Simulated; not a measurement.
## Pd vacancy in YbPd, calculated

Level of theory: PBE, no spin polarisation, scalar-relativistic; plane waves to 420 eV (PAW set soft_2), k-mesh 3×3×3.

The relaxed host crystal (no gap at this level of theory):

```
Yb Pd
1.0
     3.50410    0.00000    0.00000
     0.00000    3.50410    0.00000
     0.00000    0.00000    3.50410
Yb Pd
1 1
Cartesian
  0.0000 0.0000 0.0000
  1.7521 1.7521 1.7521
```

Supercell of 32 atoms, rows of the matrix [[0,-2,-2],[2,0,-2],[2,-2,0]] times the cell vectors; Pd vacancy at (0.500, 0.500, 0.500) in fractions of the cell above. Atoms are relaxed at the host's cell.

Distances from the empty Pd site (Å), by shell of the perfect crystal:

```csv
shell,perfect crystal,"relaxed, charge 0"
8 Yb,3.03,3.04
6 Pd,3.50,3.51
```

```
charge  gap of the cell on the mesh (eV)
     0                              0.00
```

Formation energy of the neutral defect: 1.45 eV, taking atoms from and to the elements' standard states (no corrections for gases), so it belongs to those chemical potentials alone.

Caveats: 4f shell without a U, which puts 4f levels too near the Fermi level; small supercell, so energies and levels can be off by tenths of an eV; the atoms kept the symmetry of the start, so a distorted state could lie lower.

Wall time of the runs, where recorded: PBE cell relaxation (2 atoms), 3.7 s; PBE single point (32 atoms), 19 s; PBE relaxation (31 atoms), 1.7 min. They ran on 8 threads of Arm Neoverse V2. Each time covers all that its run computed. The machines were shared, and the program was a development build.
